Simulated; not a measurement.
input.yaml

```yaml
crystal:
  lattice:
    - [14.0, 0.0, 0.0]
    - [0.0, 14.4, 0.0]
    - [0.0, 0.0, 14.8]
  atoms:
    - { symbol: Co, position: [0.5, 0.5, 0.5], spin: 3.0 }
  symmetry: { detect: false, time_reversal: true }
hamiltonian:
  xc: r2scan
  pseudopotentials:
    kind: paw
    paw:
      Co: "pseudopotentials/Co.paw"
basis:
  ecutwfc: 500
  fft_grid_basis: typed
kpoints:
  mp_grid: { grid: [1, 1, 1], shift: [0, 0, 0] }
magnetization:
  spin_polarized: true
scf:
  occupations: { method: fermi_dirac, width: 0.01 }
```

Terminal output

```
Engine: dft, x86_64-unknown-linux-gnu
Pseudopotentials: kind: paw
Pseudopotential: Co, paw, valence charge 17, recommended cutoff 500 eV (meta_gga) 
Functional definition: r2SCAN
  parameter k0 = 0.174
  parameter k1 = 0.065
  parameter a1 = 4.9479
  exchange = r2scan_x(k0 = k0, k1 = k1, a1 = a1)
  correlation = r2scan_c
Crystal: 1 atoms, lattice volume = 2983.680 Å³
Basis set: ecut = 500 eV, 75747 PW (Γ), exchange–correlation on 432×432×432 points (64 copies of the dense FFT grid, shifted against one another)
Bands: 14, of which v1, the nominal top of the filled ones, is band 9 counted from 1 (8 counted from 0)
Symmetry: 1 space group operations
k-points: 1
Non-local potential: Co, projectors of the file, l = 0: 3, l = 1: 2, l = 2: 3, l = 3: 1
PAW form: soft (Blöchl's): semilocal exchange-correlation on the pseudo side does not see the compensation charge
PAW frozen core: Co, regenerated for the run's functional (the file was generated under x = pbe(κ = 0.804, μ = 0.2195149727645171), c = pbe(β = 0.06672455060314922))
PAW one-centre angular grid: Co, 590 points (default); XC on 160 Gauss nodes
Initial density: superposition of atomic densities (neutral atoms: chi_scale 0, normalization atom)
Starting moments: Σ|m| = 3 μB on 1 of 1 site
Initial wavefunctions: pseudopotential atomic-orbital guess
Functional: x = r2scan, c = r2scan; τ floored in thin density (d = 2e-4 eV/Å³)
SCF iter   1: F=—  HF=-5125.078739 eV  |F-HF|=—  |Δ(HF+E_count)|=         —  Δρ=4.00e-3 (↑2.72e-3 ↓4.00e-3)  dr2=9.31e-1  dr2_τ=2.64e-3  dr2_m=1.54e-2  M=3.000 μB ∫|m|=3.001 μB  β_m=1.00  ethr=3.10e-3  ⟨swp⟩=7.0  Hψ=202  notcnv=0
Mixer restart at iter 1: flushing history
SCF iter   2: F=—  HF=-5125.160056 eV  |F-HF|=—  |Δ(HF+E_count)|=   8.13e-2  Δρ=5.78e-4 (↑5.78e-4 ↓3.42e-4)  dr2=3.13e-2  dr2_τ=3.38e-3  dr2_m=1.09e-3  M=3.000 μB ∫|m|=3.008 μB  β_m=1.00  ethr=3.10e-3  ⟨swp⟩=4.0  Hψ=79  notcnv=0  κ⁻¹=1.0e0(r=1)
SCF iter   3: F=—  HF=-5127.829030 eV  |F-HF|=—  |Δ(HF+E_count)|=         —  Δρ=6.92e-3 (↑2.56e-4 ↓6.92e-3)  dr2=2.43e-1  dr2_τ=1.46e-2  dr2_m=3.27e-1  M=3.000 μB ∫|m|=3.064 μB  β_m=1.00  ethr=1.84e-4  ⟨swp⟩=6.0  Hψ=74  notcnv=0  κ⁻¹=1.0e0(r=1)
SCF iter   4: F=—  HF=-5126.681366 eV  |F-HF|=—  |Δ(HF+E_count)|=    1.15e0  Δρ=9.05e-4 (↑2.34e-4 ↓9.05e-4)  dr2=1.96e-2  dr2_τ=6.20e-4  dr2_m=7.73e-3  M=3.000 μB ∫|m|=3.107 μB  β_m=1.00  ethr=2.94e-4  ⟨swp⟩=6.0  Hψ=90  notcnv=0  defer=1  κ⁻¹=1.0e0(r=1)
SCF iter   5: F=—  HF=-5126.724346 eV  |F-HF|=—  |Δ(HF+E_count)|=   4.30e-2  Δρ=8.90e-4 (↑1.92e-4 ↓8.90e-4)  dr2=2.78e-2  dr2_τ=2.89e-4  dr2_m=4.27e-3  M=3.000 μB ∫|m|=3.117 μB  β_m=1.00  ethr=1.15e-4  ⟨swp⟩=6.0  Hψ=95  notcnv=0  defer=1  κ⁻¹=1.6e-2(r=2)
SCF iter   6: F=—  HF=-5126.731615 eV  |F-HF|=—  |Δ(HF+E_count)|=   7.27e-3  Δρ=7.67e-4 (↑2.16e-4 ↓7.67e-4)  dr2=2.32e-2  dr2_τ=1.88e-4  dr2_m=2.97e-3  M=3.000 μB ∫|m|=3.120 μB  β_m=1.00  ethr=1.15e-4  ⟨swp⟩=4.0  Hψ=55  notcnv=0  defer=1  κ⁻¹=6.0e-4(r=3)
SCF iter   7: F=—  HF=-5126.751088 eV  |F-HF|=—  |Δ(HF+E_count)|=   1.95e-2  Δρ=2.53e-4 (↑2.08e-4 ↓2.53e-4)  dr2=3.66e-3  dr2_τ=6.31e-5  dr2_m=2.04e-4  M=3.000 μB ∫|m|=3.127 μB  β_m=1.00  ethr=1.15e-4  ⟨swp⟩=5.0  Hψ=73  notcnv=0  defer=1  κ⁻¹=1.4e-4(r=4)
SCF iter   8: F=—  HF=-5126.759246 eV  |F-HF|=—  |Δ(HF+E_count)|=   8.16e-3  Δρ=3.18e-4 (↑1.17e-4 ↓3.18e-4)  dr2=2.35e-3  dr2_τ=2.77e-5  dr2_m=5.32e-4  M=3.000 μB ∫|m|=3.119 μB  β_m=1.00  ethr=2.15e-5  ⟨swp⟩=4.5  Hψ=84  notcnv=0  defer=1  κ⁻¹=3.1e-5(r=5)
SCF iter   9: F=—  HF=-5126.761365 eV  |F-HF|=—  |Δ(HF+E_count)|=   2.12e-3  Δρ=3.34e-4 (↑1.18e-4 ↓3.34e-4)  dr2=2.47e-3  dr2_τ=2.56e-5  dr2_m=6.47e-4  M=3.000 μB ∫|m|=3.117 μB  β_m=1.00  ethr=1.38e-5  ⟨swp⟩=3.0  Hψ=46  notcnv=0  defer=1  κ⁻¹=3.7e-6(r=6)
SCF iter  10: F=—  HF=-5126.769407 eV  |F-HF|=—  |Δ(HF+E_count)|=   8.04e-3  Δρ=3.35e-4 (↑1.09e-4 ↓3.35e-4)  dr2=2.51e-3  dr2_τ=2.57e-5  dr2_m=6.31e-4  M=3.000 μB ∫|m|=3.109 μB  β_m=1.00  ethr=1.38e-5  ⟨swp⟩=4.5  Hψ=67  notcnv=0  defer=1  κ⁻¹=1.8e-6(r=7)
SCF iter  11: F=—  HF=-5126.794286 eV  |F-HF|=—  |Δ(HF+E_count)|=   2.49e-2  Δρ=5.82e-4 (↑2.66e-4 ↓5.82e-4)  dr2=1.35e-2  dr2_τ=2.65e-4  dr2_m=1.89e-3  M=3.000 μB ∫|m|=3.052 μB  β_m=1.00  ethr=1.38e-5  ⟨swp⟩=8.0  Hψ=127  notcnv=0  defer=1  κ⁻¹=1.2e-6(r=8)
SCF iter  12: F=—  HF=-5126.794207 eV  |F-HF|=—  |Δ(HF+E_count)|=   7.82e-5  Δρ=4.48e-4 (↑6.72e-5 ↓4.48e-4)  dr2=5.41e-3  dr2_τ=3.90e-5  dr2_m=1.08e-3  M=3.000 μB ∫|m|=3.077 μB  β_m=1.00  ethr=1.38e-5  ⟨swp⟩=6.5  Hψ=117  notcnv=0  defer=3  κ⁻¹=9.0e-6(r=8)
SCF iter  13: F=—  HF=-5126.802846 eV  |F-HF|=—  |Δ(HF+E_count)|=   8.64e-3  Δρ=3.66e-4 (↑6.20e-5 ↓3.66e-4)  dr2=3.71e-3  dr2_τ=3.06e-5  dr2_m=7.12e-4  M=3.000 μB ∫|m|=3.065 μB  β_m=1.00  ethr=1.38e-5  ⟨swp⟩=4.5  Hψ=76  notcnv=0  defer=3  κ⁻¹=1.0e-5(r=8)
SCF iter  14: F=—  HF=-5126.811256 eV  |F-HF|=—  |Δ(HF+E_count)|=   8.41e-3  Δρ=1.00e-4 (↑3.56e-5 ↓1.00e-4)  dr2=2.78e-4  dr2_τ=5.14e-6  dr2_m=5.86e-5  M=3.000 μB ∫|m|=3.047 μB  β_m=1.00  ethr=1.38e-5  ⟨swp⟩=5.0  Hψ=76  notcnv=0  defer=3  κ⁻¹=8.9e-6(r=8)
SCF iter  15: F=—  HF=-5126.811250 eV  |F-HF|=—  |Δ(HF+E_count)|=   6.35e-6  Δρ=1.01e-4 (↑3.46e-5 ↓1.01e-4)  dr2=3.53e-4  dr2_τ=4.10e-6  dr2_m=4.20e-5  M=3.000 μB ∫|m|=3.043 μB  β_m=1.00  ethr=1.64e-6  ⟨swp⟩=6.0  Hψ=98  notcnv=0  defer=3  κ⁻¹=2.0e-5(r=8)
SCF iter  16: F=—  HF=-5126.811099 eV  |F-HF|=—  |Δ(HF+E_count)|=   1.51e-4  Δρ=9.10e-5 (↑2.81e-5 ↓9.10e-5)  dr2=2.82e-4  dr2_τ=2.15e-6  dr2_m=3.46e-5  M=3.000 μB ∫|m|=3.048 μB  β_m=1.00  ethr=1.64e-6  ⟨swp⟩=6.5  Hψ=85  notcnv=0  defer=3  κ⁻¹=7.6e-6(r=8)
SCF iter  17: F=—  HF=-5126.811508 eV  |F-HF|=—  |Δ(HF+E_count)|=   4.09e-4  Δρ=2.14e-5 (↑7.58e-6 ↓2.14e-5)  dr2=1.48e-5  dr2_τ=1.33e-7  dr2_m=1.66e-6  M=3.000 μB ∫|m|=3.044 μB  β_m=1.00  ethr=1.64e-6  ⟨swp⟩=3.5  Hψ=74  notcnv=0  defer=3  κ⁻¹=4.6e-6(r=8)
SCF iter  18: F=—  HF=-5126.811439 eV  |F-HF|=—  |Δ(HF+E_count)|=   6.86e-5  Δρ=5.03e-5 (↑1.60e-5 ↓5.03e-5)  dr2=8.75e-5  dr2_τ=6.54e-7  dr2_m=9.87e-6  M=3.000 μB ∫|m|=3.042 μB  β_m=1.00  ethr=8.72e-8  ⟨swp⟩=4.0  Hψ=75  notcnv=0  defer=3  κ⁻¹=5.2e-7(r=8)
SCF iter  19: F=—  HF=-5126.811551 eV  |F-HF|=—  |Δ(HF+E_count)|=   1.12e-4  Δρ=5.20e-6 (↑2.57e-6 ↓5.20e-6)  dr2=8.80e-7  dr2_τ=1.08e-8  dr2_m=6.97e-8  M=3.000 μB ∫|m|=3.044 μB  β_m=1.00  ethr=8.72e-8  ⟨swp⟩=3.5  Hψ=71  notcnv=0  defer=3  κ⁻¹=5.2e-7(r=8)
SCF iter  20: F=—  HF=-5126.811525 eV  |F-HF|=—  |Δ(HF+E_count)|=   2.65e-5  Δρ=2.51e-5 (↑7.94e-6 ↓2.51e-5)  dr2=2.19e-5  dr2_τ=1.60e-7  dr2_m=2.47e-6  M=3.000 μB ∫|m|=3.045 μB  β_m=1.00  ethr=5.18e-9  ⟨swp⟩=4.5  Hψ=93  notcnv=0  defer=3  κ⁻¹=2.0e-6(r=8)
SCF iter  21: F=—  HF=-5126.811564 eV  |F-HF|=—  |Δ(HF+E_count)|=   3.95e-5  Δρ=3.64e-6 (↑1.68e-6 ↓3.64e-6)  dr2=2.55e-7  dr2_τ=5.13e-9  dr2_m=2.76e-8  M=3.000 μB ∫|m|=3.044 μB  β_m=1.00  ethr=5.18e-9  ⟨swp⟩=5.0  Hψ=91  notcnv=0  defer=3  κ⁻¹=5.5e-7(r=8)
SCF iter  22: F=—  HF=-5126.811552 eV  |F-HF|=—  |Δ(HF+E_count)|=   1.21e-5  Δρ=3.95e-6 (↑1.71e-6 ↓3.95e-6)  dr2=3.09e-7  dr2_τ=6.23e-9  dr2_m=3.75e-8  M=3.000 μB ∫|m|=3.044 μB  β_m=1.00  ethr=1.50e-9  ⟨swp⟩=3.0  Hψ=68  notcnv=0  defer=3  κ⁻¹=7.0e-7(r=8)
SCF iter  23: F=—  HF=-5126.811564 eV  |F-HF|=—  |Δ(HF+E_count)|=   1.18e-5  Δρ=3.01e-6 (↑1.66e-6 ↓3.01e-6)  dr2=1.91e-7  dr2_τ=4.66e-9  dr2_m=1.74e-8  M=3.000 μB ∫|m|=3.044 μB  β_m=1.00  ethr=1.50e-9  ⟨swp⟩=3.0  Hψ=70  notcnv=0  defer=3  κ⁻¹=4.7e-7(r=8)
SCF iter  24: F=—  HF=-5126.811530 eV  |F-HF|=—  |Δ(HF+E_count)|=   3.35e-5  Δρ=3.58e-6 (↑1.08e-6 ↓3.58e-6)  dr2=2.65e-7  dr2_τ=4.28e-9  dr2_m=5.78e-8  M=3.000 μB ∫|m|=3.044 μB  β_m=1.00  ethr=1.12e-9  ⟨swp⟩=4.5  Hψ=90  notcnv=0  defer=3  κ⁻¹=2.0e-6(r=8)
SCF iter  25: F=—  HF=-5126.811568 eV  |F-HF|=—  |Δ(HF+E_count)|=   3.72e-5  Δρ=1.82e-6 (↑7.11e-7 ↓1.82e-6)  dr2=4.56e-8  dr2_τ=1.20e-9  dr2_m=1.97e-8  M=3.000 μB ∫|m|=3.044 μB  β_m=1.00  ethr=1.12e-9  ⟨swp⟩=4.5  Hψ=89  notcnv=0  defer=3  κ⁻¹=3.7e-6(r=8)
SCF iter  26: F=—  HF=-5126.811583 eV  |F-HF|=—  |Δ(HF+E_count)|=   1.52e-5  Δρ=1.31e-6 (↑5.55e-7 ↓1.31e-6)  dr2=2.88e-8  dr2_τ=5.46e-10  dr2_m=9.41e-9  M=3.000 μB ∫|m|=3.044 μB  β_m=1.00  ethr=2.68e-10  ⟨swp⟩=4.0  Hψ=86  notcnv=0  defer=3  κ⁻¹=5.1e-6(r=8)
SCF iter  27: F=-5126.811585 eV  HF=-5126.811582 eV  |F-HF|=2.85e-6  |Δ(HF+E_count)|=   6.81e-7  Δρ=1.62e-6 (↑3.86e-7 ↓1.62e-6)  dr2=5.65e-8  dr2_τ=4.19e-10  dr2_m=1.50e-8  M=3.000 μB ∫|m|=3.044 μB  ethr=1.69e-10  ⟨swp⟩=1.0  Hψ=116  notcnv=0
SCF 1 converged in 27 iterations: F = -5126.811585 eV  dr2 = 5.65e-8
```

The calculation hadn't finished when its time ran out.

Timing: the run behind this was stopped at its time limit after 20 min of wall time on 4 threads of Intel Xeon Platinum 8259CL (Skylake/Cascade Lake). Launch command: `dft run input.yaml --threads 4 --pin off --max-ram 10240MiB --backend cpu --events-out ev --progress --plain --runs-dir out`. The host was shared, so the time is rough. The program was a development build.
